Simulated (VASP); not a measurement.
# PbS: relaxation of the cell

PbS, Cmcm (no. 63), 4 atoms in the cell. AM05; PAW potentials Pb_d, S (PBE set).

The cell is changed on purpose: volume scaled by 1.03.

What the run is for: cell; Relaxation passes: 3.

## Input

INCAR.step1:
```
SYSTEM = PbS
GGA = AM ; ISMEAR = 0
SIGMA = 0.03 ; LWAVE = .False.
LCHARG = .False. ; NSW = 80
PREC = Accurate ; LASPH = .True.
LREAL = .False. ; ALGO = Normal
EDIFF = 1E-6 ; NELM = 120
GGA_COMPAT = .False. ; IBRION = 2
ISIF = 3 ; EDIFFG = -0.002
NELMIN = 4 ; ENCUT = 690
EFERMI = MIDGAP ; KPAR = 4
POTIM = 0.5
```

INCAR.step4, as INCAR.step1 but for:
```
- NSW = 80
- IBRION = 2
- ISIF = 3
- EDIFFG = -0.002
- NELMIN = 4
- POTIM = 0.5
+ ISIF = 2
```

KPOINTS:
```
Automatic mesh
0
Gamma
  7 7 7
  0 0 0
```

POSCAR.step1:
```
PbS
1.0
    2.1005476254     -6.0506204940      0.0000000000
    2.1005476254      6.0506204940      0.0000000000
    0.0000000000      0.0000000000      4.3216932099
Pb S
2 2
Direct
    0.1305633500      0.8694366500      0.2500000000
    0.8694366500      0.1305633500      0.7500000000
    0.3547970900      0.6452029100      0.2500000000
    0.6452029100      0.3547970900      0.7500000000
```

Commands (each step's output is kept before the next begins):
```
cat potpaw_PBE.64/Pb_d/POTCAR potpaw_PBE.64/S/POTCAR > POTCAR
cp INCAR.step1 INCAR
cp POSCAR.step1 POSCAR
mpirun -np 4 vasp_std > vasp.out
cp CONTCAR POSCAR
mpirun -np 4 vasp_std > vasp.out
cp CONTCAR POSCAR
mpirun -np 4 vasp_std > vasp.out
cp CONTCAR POSCAR
cp INCAR.step4 INCAR
mpirun -np 4 vasp_std > vasp.out
```

## Result

- Volume (A^3): 103.160
- Pressure left (GPa): 0.00
- Ionic steps: 33
- SCF steps in all: 202

Ionic steps, some left out, the passes one after another, each with its plane waves set up anew:

| Energy (eV) | Largest force (eV/A) | Volume (A^3/atom) | Pressure (GPa) | SCF steps |
|---|---|---|---|---|
| -17.63364 | 0.2644 | 27.4635 | -2.61 | 13 |
| -17.68147 | 0.0827 | 26.1617 | -0.05 | 8 |
| -17.68280 | 0.0247 | 26.0896 | -0.02 | 5 |
| -17.68378 | 0.0152 | 25.9988 | -0.07 | 6 |
| -17.68400 | 0.0102 | 25.9315 | -0.06 | 6 |
| -17.68435 | 0.0213 | 25.7632 | 0.12 | 5 |
| -17.68458 | 0.0050 | 25.7561 | 0.04 | 5 |
| -17.68459 | 0.0056 | 25.7711 | 0.03 | 4 |
| -17.68459 | 0.0069 | 25.7953 | -0.05 | 5 |
| -17.68459 | 0.0075 | 25.7772 | -0.01 | 4 |
| -17.68460 | 0.0051 | 25.7807 | 0.01 | 4 |
| -17.68461 | 0.0029 | 25.7922 | -0.01 | 4 |
| -17.68461 | 0.0053 | 25.7937 | -0.02 | 4 |
| -17.68461 | 0.0038 | 25.7817 | 0.00 | 4 |
| -17.68461 | 0.0021 | 25.7868 | 0.01 | 4 |
| -17.68461 | 0.0018 | 25.7900 | 0.00 | 4 |
| -17.68418 | 0.0018 | 25.7900 | -0.00 | 13 |
| -17.68418 | 0.0018 | 25.7900 | -0.00 | 13 |

The volume after each pass is 25.7900, 25.7900, 25.7900 A^3/atom.

VASP 6.6.1 took 2254 s on 4 cores (Intel Xeon Platinum 8259CL @ 2.50GHz (Skylake/Cascade Lake)), a shared host.
